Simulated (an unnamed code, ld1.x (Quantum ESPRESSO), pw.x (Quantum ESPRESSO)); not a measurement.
From atom to crystal: TM potential for chromium (Cr)

Cr, norm-conserving Troullier–Martins (Kleinman–Bylander form), made with ld1.x (Quantum ESPRESSO) 7.5 (PBE, scalar-relativistic). Core [Ar], reference 3d5 4s1 4p0. Waves: 4p (bound, empty): rc 4.05 bohr; 3d (bound): rc 1.80 bohr; 4s (bound): rc 2.75 bohr. Local part: the s channel. Core correction: Bessel-smoothed model core, default radius (core density twice the valence density).

Atomic tests: cutoffs needed: 70 Ry and 90 Ry (the cutoffs (Ry, on a coarse ladder) from which the occupation-weighted sum of valence levels, in a spherical-Bessel basis at the reference potential, stays within 10 and 1 mRy of its value at 400 Ry); ghost test: no extra level below or beside the all-electron valence levels (p, d, s, f tested) (spherical-Bessel basis up to 400 Ry, 20 bohr box); configuration tests: 2 of 7 tests not solved or not reliable.

Crystal test: diamond Cr in pw.x 7.5, no spin, 9³ k-points, Fermi–Dirac smearing 0.01 Ry, cutoffs 110/440 Ry. The reference is all-electron LAPW (unnamed code) with the same functional, mesh and smearing; V0 and B0 come from Birch–Murnaghan fits to the pressures at five volumes. Errors are pseudo minus all-electron; Δ is the rms difference of the E(V) curves that follow from these fits, minima aligned, over ±6 % about the mean V0. Mesh and smearing are coarse, so the numbers serve the comparison and aren't converged zero-temperature values; the lattice is a test structure that the element need not adopt. Spin polarisation and strong correlation are left out, which matters for this element.

```
V (Å³/atom)  P all-electron (GPa)  P pseudo (GPa)
     15.808                  5.62           12.29
     16.224                  2.61            8.65
     16.640                 -0.06            5.42
     17.056                 -2.42            2.54
     17.472                 -4.52           -0.02
```

All-electron: a0 = 5.105 Å (V0 = 16.63 Å³/atom), B0 = 100.6 GPa.

Pseudopotential: mean pressure error (GPa): +5.53; a0 (Å): 5.189; a0 error (%): +1.65; B0 error (%): +0.7; Δ (meV/atom): 18.6. The largest radius (4.05 bohr) exceeds half the bond length (2.09 bohr), so the spheres overlap, which is one possible source of error among others. This is a poor potential for the solid. Atomic configuration tests: 2 of 7 tests not solved or not reliable.

Q: At the middle volume, how do free energy and pressure move when the wave cutoff is lowered (ecutrho kept at four times it)?

A:

```json
{"cutoff (Ry)": "50", "shift of F (meV/atom)": "+3059.3", "shift of P (GPa)": "-147.34"}
{"cutoff (Ry)": "66", "shift of F (meV/atom)": "+184.1", "shift of P (GPa)": "-15.46"}
{"cutoff (Ry)": "88", "shift of F (meV/atom)": "+2.4", "shift of P (GPa)": "+0.13"}
```

The run at the middle volume (35 k-points, 9 iterations) took about 51 s on one core of a shared host (Neoverse-N1, 64 threads, 124 GiB, load 60).
